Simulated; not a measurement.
# TeW, before and after

The guess for TeW was proposed by analogy with related compounds (P6_3/m, No. 176). Its size is a guess.

start.xyz

```xyz
12
Lattice="8.7500 0.0000 0.0000 -4.3750 7.5777 0.0000 0.0000 0.0000 4.5000" Properties=species:S:1:pos:R:3 pbc="T T T"
Te    3.5481    4.4784    1.1250
Te   -2.1044    5.3120    3.3750
Te    6.4794    2.2657    1.1250
Te    3.0975    0.8335    1.1250
Te    0.8269    3.0993    3.3750
Te    1.2775    6.7442    3.3750
W    -3.2681    6.4714    1.1250
W     2.8634    7.1723    1.1250
W     0.4047    1.5118    1.1250
W     3.9703    6.0660    3.3750
W     1.5116    0.4054    3.3750
W     7.6431    1.1063    3.3750
```

All numbers below come from DFT PBE, scalar-relativistic, plane waves, PAW. Cutoff 420 eV, Gaussian smearing, Γ-centred meshes. Cell and atoms relax first on a coarse mesh, the cell is then made exact in the group found at 0.06 to 0.08 Å, and last on a converged mesh; the steps can't lower the symmetry of their start. No spin polarisation.

end.xyz

```xyz
12
Lattice="9.5573 0.0000 0.0000 -4.7786 8.2769 0.0000 0.0000 0.0000 4.5624" Properties=species:S:1:pos:R:3 pbc="T T T"
Te    4.0336    5.0625    1.1406
Te   -2.3675    6.0244    3.4218
Te    7.1461    2.2525    1.1406
Te    3.1563    0.9619    1.1406
Te    0.7451    3.2144    3.4218
Te    1.6224    7.3150    3.4218
W    -3.6460    7.2152    1.1406
W     3.2929    7.8268    1.1406
W     0.3531    1.5117    1.1406
W     4.4256    6.7651    3.4218
W     1.4857    0.4501    3.4218
W     8.4246    1.0616    3.4218
```

The symmetry stays P6_3/m (No. 176). The volume per atom grows by 21.0 %, from 24.9 to 30.1 Å³. The shortest distance goes from 2.71 Å (W–W) to 2.69 Å (W–W).

* Volume per atom: 30.1 Å³
* Density: 8.6 g/cm³
* Formation energy: −0.04 eV/atom
* Gap on the 6×6×8 mesh of the 12-atom cell: 0 eV (a metal)

The zero of energy is the elements' standard structures at the same level; no fitted shifts are applied. It lies below the elements, which doesn't yet make it stable against other compounds or structures.

The last run used Gaussian smearing of 0.10 eV. Weakly bound directions are ill-defined at this level, which has no dispersion term. Spin–orbit coupling, which can matter for Te and W, is left out. The reference form of Te is held partly by dispersion forces, which this level lacks. A later test with randomly moved atoms came back to the same energy, though modes that don't fit the test's cell weren't probed.

Of two of the runs behind this (PBE cell relaxation; inputs of 12 atoms), the shorter took 52 s of wall time and the longer 6.2 min, on one thread of Intel Xeon 6975P-C (Granite Rapids). Launch command: `dft run input.yaml --threads 1 --pin off --max-ram 2560MiB --backend cpu --events-out ev --progress --plain --runs-dir out`. The hosts were shared with other jobs. The program was a development build.
